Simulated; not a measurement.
Structure search for Yb2SF4

Computed with an electronic-structure code, DFT PBE, scalar-relativistic, plane waves, PAW. Settings: cutoff 420 eV, Γ-centred meshes spaced at most about 0.3 Å⁻¹, and about 0.25 Å⁻¹ or finer for metals (2π included), Gaussian smearing. Spin is collinear in cells that carry moments; the others ran without spin or lost their moments.

Energies over the elements count from the elements' standard structures at the same level (F₂ as a molecule), with no fitted energy shifts.

All energies are static (0 K, no zero-point motion). Only the structures computed here compete, so a lower one can exist. No dispersion correction is applied, so the spacing and binding between layers, chains or molecules are poorly described (P-3m1), and this can change margins and order among such cells. In such compounds of Yb a zero gap at this level may well be an artefact, since no Hubbard U is applied. The reference form of S is held partly by dispersion forces, which this level lacks. Another magnetic order may lie lower.

Invented guesses were relaxed alike, and ends that match in structure, energy and magnetic state were merged. ΔE counts from the first row. Coordination counts F or S atoms around Yb (for each partner element, those within 1.25 times its shortest distance or 1.15 times the sum of covalent radii, where it is the nearest in units of that sum or under 1.3; a plus sign parts groups by distance over the sum of covalent radii).

```
#           reached from  type and space group  atoms  Å³/atom  coordination  ΔE (meV/atom)  gap on mesh (eV)           moments
1  La2CoSb4 type (P-4m2)       P-4m2 (No. 115)      7     14.6         Yb 10              0              0.00  parallel, 0.5 μB
2  La2CoSb4 type (P-4m2)       P-4m2 (No. 115)      7     14.7         Yb 10             13              0.00              none
3            random cell       P-3m1 (No. 164)      7     19.2        Yb 1+6             95              0.00  parallel, 0.7 μB
4            random cell         P4mm (No. 99)      7     17.4        Yb 4+2            172              0.00  parallel, 0.4 μB
```

The lowest: Space group P-4m2 (No. 115), tetragonal, a = 3.510 Å, c = 8.321 Å. Yb is surrounded by 8 F at 2.37–2.50 Å and 2 S at 3.11 Å; around S lie 4 F at 2.87 Å, 4 Yb at 3.11 Å and 4 S at 3.51 Å; F on a site of symmetry 2mm has 4 Yb at 2.50 Å, 4 F at 2.58 Å and 2 S at 2.87 Å; F on a site of symmetry -4m2 is surrounded by 4 Yb at 2.37 Å and 8 F at 2.48–2.58 Å; F on a second site of symmetry -4m2 is surrounded by 4 Yb at 2.37 Å and 8 F at 2.48–2.58 Å. Its energy over the elements is −2.91 eV/atom. It lies below the elements, which doesn't yet make it stable against other compounds or structures. An observed structure of this formula, if there is one, may be missing.

```cif
data_structure
_symmetry_space_group_name_H-M 'P 1'
_symmetry_Int_Tables_number 1
_cell_length_a 3.5101
_cell_length_b 3.5101
_cell_length_c 8.3213
_cell_angle_alpha 90.000
_cell_angle_beta 90.000
_cell_angle_gamma 90.000
_cell_volume 102.53
loop_
_atom_site_label
_atom_site_type_symbol
_atom_site_fract_x
_atom_site_fract_y
_atom_site_fract_z
_atom_site_occupancy
Yb1 Yb 0.50000 0.00000 0.69179 1
Yb2 Yb 0.00000 0.50000 0.30821 1
S1 S 0.50000 0.50000 0.00000 1
F1 F 0.50000 0.00000 0.27228 1
F2 F 0.00000 0.50000 0.72772 1
F3 F 0.50000 0.50000 0.50000 1
F4 F 0.00000 0.00000 0.50000 1
```

The second: Space group P-4m2 (No. 115), tetragonal, a = 3.510 Å, c = 8.339 Å. Yb has 8 F at 2.37–2.50 Å and 2 S at 3.12 Å; around S lie 4 F at 2.87 Å, 4 Yb at 3.12 Å and 4 S at 3.51 Å; F on a site of symmetry 2mm is surrounded by 4 Yb at 2.50 Å, 4 F at 2.59 Å and 2 S at 2.87 Å; F on a site of symmetry -4m2 has 4 Yb at 2.37 Å and 8 F at 2.48–2.59 Å; 1 more site not described. Counting F or S atoms around Yb, the first and the second both have Yb 10. The first is the arrangement of the second with parallel moments up to 0.5 μB. Cells relaxed within their symmetry can be saddle points.

Space group P-4m2 (No. 115). a = 3.510 Å, b = 3.510 Å, c = 8.339 Å, α = 90.00°, β = 90.00°, γ = 90.00°
```
atom  site  symmetry       x       y       z
  Yb    2g      2mm.  0.5000  0.0000  0.6911
   S    1b      -4m2  0.5000  0.5000  0.0000
   F    2g      2mm.  0.5000  0.0000  0.2718
   F    1c      -4m2  0.5000  0.5000  0.5000
   F    1d      -4m2  0.0000  0.0000  0.5000
```

Some structure types and database cells were kept out of the candidates from the start, so a known form may be missing.
